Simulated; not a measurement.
**Mg2Zn3O5: balancing the decomposition**

All numbers below come from DFT PBE, scalar-relativistic, plane waves, PAW. All cells share a 420 eV cutoff and Γ-centred k meshes spaced at most about 0.3 Å⁻¹ (2π included). No spin polarisation.

Formation energies are uncorrected and refer to the elements' standard structures at the same level (O₂ as a molecule).

Temperature and zero-point effects are left out.

A trial structure of Mg2Zn3O5 (reached from: Mg and Zn ordered on rock salt sites; relaxed: space group R-3m (No. 166), a = 3.045 Å, c = 37.121 Å) has a formation energy of -1.839 eV/atom. At its composition the lowest mixture among the elements and 18 reference phases computed alike (known compounds that weren't computed, and may change it: Mg21Zn25, Mg4Zn7) consists of these:

```tsv
phase	source	ΔE_f (eV/atom)
MgO (Fm-3m)	Materials Project	-2.685
ZnO (P6_3mc)	COD	-1.424
```

Question: Write the balanced decomposition and find its energy per atom, per formula unit and per mole of formula units.

Answer: Balancing Mg, Zn and O gives Mg2Zn3O5 → 2 MgO + 3 ZnO. The left side holds 10 atoms, and the products take 4/10 (MgO) and 6/10 (ZnO) of them. The mixture therefore lies at 4/10 × (-2.685) + 6/10 × (-1.424) = -1.928 eV/atom. The reaction energy is -1.928 − (-1.839) = -0.089 eV/atom. Times 10 atoms that is -0.890 eV per Mg2Zn3O5, and times 96.485 it is -86 kJ per mole of Mg2Zn3O5. Decomposition is downhill, so the trial structure is unstable against this mixture.
